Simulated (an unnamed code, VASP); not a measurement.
GeSe2 in VASP and in the unnamed code

The input INCAR:

```
SYSTEM = GeSe2
ALGO = Fast ; DIPOL = 0.5 0.5 0.285
EDIFF = 1E-7 ; ENCUT = 520
GGA = PE ; IDIPOL = 3
ISIF = 2 ; ISMEAR = 0
LASPH = .True. ; LCHARG = .False.
LDIPOL = .True. ; LREAL = .False.
LWAVE = .False. ; NBANDS = 20
NELM = 80 ; PREC = Accurate
SIGMA = 0.02
```

Contents of KPOINTS:

```
k-points
0
Gamma
  10 10 1
  0 0 0
```

POSCAR

```
GeSe2
1.0
    3.7135073731      0.0000000000      0.0000000000
    0.0000000000      3.7135073731      0.0000000000
    0.0000000000      0.0000000000     29.7946052800
Ge Se
1 2
Direct
    0.0000000000      0.0000000000      0.2852865450
    0.0000000000      0.5000000000      0.2338381384
    0.5000000000      0.0000000000      0.3367349516
```

Input for the unnamed code:

```yaml
crystal:
  lattice:
    - [3.7135073731, 0.0, 0.0]
    - [0.0, 3.7135073731, 0.0]
    - [0.0, 0.0, 29.79460528]
  atoms:
    - { symbol: Ge, position: [0.0, 0.0, 0.285286545] }
    - { symbol: Se, position: [0.0, 0.5, 0.2338381384] }
    - { symbol: Se, position: [0.5, 0.0, 0.3367349516] }
  periodic: [true, true, false]
basis:
  ecutwfc: 420
kpoints:
  mp_grid: { grid: [10, 10, 1] }
  band_path:
    path: [[0.0, 0.0, 0.0], [0.0, 0.5, 0.0], [0.5, 0.5, 0.0], [0.0, 0.0, 0.0]]
    npoints: 14
hamiltonian:
  xc: pbe
scf:
  occupations: { method: gaussian, width: 0.02 }
  n_extra_bands: 7
output:
  forces: true
  stress: true
  eigenvalues: true
  populations: true
  dos: { projected: true, de: 0.02, nscf_kmesh: { grid: [15, 15, 1] } }
  bader: true
```

The cell was built by a generator and needn't be a form met in nature.

Alike in both runs: task single point; functional PBE; k mesh 10 × 10 × 1; occupations gaussian, width 0.02 eV; no spin polarisation.

|  | VASP | unnamed code |
| --- | --- | --- |
| version | VASP 6.6.1 | unnamed code |
| potentials or method | VASP PAW PBE potentials, release 64 (Ge_d, Se) | scalar-relativistic, plane waves, PAW |
| plane-wave cutoff (eV) | 520 | 420 |
| valence electrons in the cell | 26 | 46 |

VASP gave:

```
gap on the k mesh at the Fermi level (eV) : 0.57
least direct gap on the mesh (eV)         : 0.82
rms of the force components (eV/Å)        : 0.008
```

Estimate the unnamed code's values.

gap on the k mesh at the Fermi level (eV): 0.57; least direct gap on the mesh (eV): 0.82; rms of the force components (eV/Å): 0.001.

Atom by atom the forces differ by 0.009 eV/Å (rms over components). The functional is the same, so the differences come from potentials, cutoffs and numerics. The two sets of potentials don't hold the same shells in valence.

Time and hardware:

|  | VASP | unnamed code |
| --- | --- | --- |
| wall time | not given | 97 s |
| run on | 1 core | 1 thread |
| processor | Intel Xeon Platinum 8375C (Ice Lake) | Arm Neoverse V2 |
| launch command | `mpirun -np 1 vasp_std > vasp.out` | `dft run input.yaml --threads 1 --pin off --max-ram 2048MiB --backend cpu --events-out ev --progress --plain --runs-dir out` |

Each run was timed once on a host shared with other jobs, which can slow it. A run may also have computed things that aren't shown. The unnamed code was a development build.
